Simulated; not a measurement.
**Energy ranking of ZrCdF4 structures**

Level of theory: DFT PBE, scalar-relativistic, plane waves, PAW. Settings: cutoff 420 eV, Γ-centred meshes spaced at most about 0.3 Å⁻¹, and about 0.25 Å⁻¹ or finer for metals (2π included), Gaussian smearing. No spin polarisation.

The zero of energy is the elements' standard structures at the same level (F₂ as a molecule); no fitted shifts are applied.

These are static total energies at zero pressure. Only the structures computed here compete, so a lower one can exist. Kohn–Sham gaps at this level usually fall short of measured ones.

Invented guesses were relaxed alike, and ends that match in structure were merged. ΔE counts from the first row. Coordination counts F atoms around Cd and Zr (those within 1.25 times the shortest such distance or 1.15 times the sum of covalent radii; a plus sign parts nearer from farther groups; the shortest distance is added where it is long for a bond). The ends were matched against large subsets of the Crystallography Open Database and the Materials Project, so a missing match doesn't prove that a structure is unreported.

| # | reached from | type and space group | atoms | Å³/atom | coordination | ΔE (meV/atom) | gap on mesh (eV) | in databases |
| --- | --- | --- | --- | --- | --- | --- | --- | --- |
| 1 | perovskite family, Dion-Jacobson layers, n = 1 | P4/mmm (No. 123) | 6 | 19.4 | Zr 8 from 3.1 Å, Cd 4+2 | 0 | 0.00 | no match |
| 2 | LuNi4Sn type (F-43m) | F-43m (No. 216) | 6 | 12.2 | Zr 12 from 2.8 Å, Cd 12 from 2.8 Å | 44 | 0.60 | no match |
| 3 | random cell | F-43m (No. 216) | 6 | 23.1 | Zr 12 from 3.5 Å, Cd 4 | 623 | 0.06 | no match |

The lowest: Space group P4/mmm (No. 123), tetragonal, a = 3.999 Å, c = 7.282 Å. Zr has 8 F at 3.07 Å; Cd has 4 F at 2.00 Å and 2 F at 2.44 Å; F on a site of symmetry 4mm has 1 F at 2.40 Å, 1 Cd at 2.44 Å, 4 Zr at 3.07 Å and 4 F at 3.16 Å; F on a site of symmetry mmm is surrounded by 2 Cd at 2.00 Å, 4 F at 2.83 Å and 4 F at 3.16 Å. Its energy over the elements is −1.29 eV/atom. It lies below the elements, which doesn't yet make it stable against other compounds or structures. An observed structure of this formula, if there is one, may be missing.

Space group P4/mmm (No. 123). a = 3.999 Å, b = 3.999 Å, c = 7.282 Å, α = 90.00°, β = 90.00°, γ = 90.00°
```json
{"atom": "Zr", "site": "1d", "symmetry": "4/mmm", "x": "0.5000", "y": "0.5000", "z": "0.5000"}
{"atom": "Cd", "site": "1a", "symmetry": "4/mmm", "x": "0.0000", "y": "0.0000", "z": "0.0000"}
{"atom": "F", "site": "2g", "symmetry": "4mm", "x": "0.0000", "y": "0.0000", "z": "0.6647"}
{"atom": "F", "site": "2f", "symmetry": "mmm.", "x": "0.5000", "y": "0.0000", "z": "0.0000"}
```

The second: Space group F-43m (No. 216), cubic, a = 6.641 Å. Zr is surrounded by 12 F at 2.75 Å and 4 Cd at 2.88 Å; around Cd lie 12 F at 2.75 Å and 4 Zr at 2.88 Å; around F lie 6 F at 2.34–2.36 Å, 3 Zr at 2.75 Å and 3 Cd at 2.75 Å. Counting F atoms around Cd and Zr, the first has Zr 8 from 3.1 Å, Cd 4+2 and the second has Zr 12 from 2.8 Å, Cd 12 from 2.8 Å. Cells relaxed within their symmetry can be saddle points.

```cif
data_structure
_symmetry_space_group_name_H-M 'F-43m'
_symmetry_Int_Tables_number 216
_cell_length_a 6.6412
_cell_length_b 6.6412
_cell_length_c 6.6412
_cell_angle_alpha 90.000
_cell_angle_beta 90.000
_cell_angle_gamma 90.000
_cell_volume 292.92
loop_
_atom_site_label
_atom_site_type_symbol
_atom_site_symmetry_multiplicity
_atom_site_Wyckoff_symbol
_atom_site_fract_x
_atom_site_fract_y
_atom_site_fract_z
_atom_site_occupancy
Zr1 Zr 4 a 0.00000 0.00000 0.00000 1
Cd1 Cd 4 d 0.25000 0.25000 0.75000 1
F1 F 16 e 0.12568 0.37432 0.12568 1
```

Some candidate types were left out of the draw beforehand, so a known form may be missing.
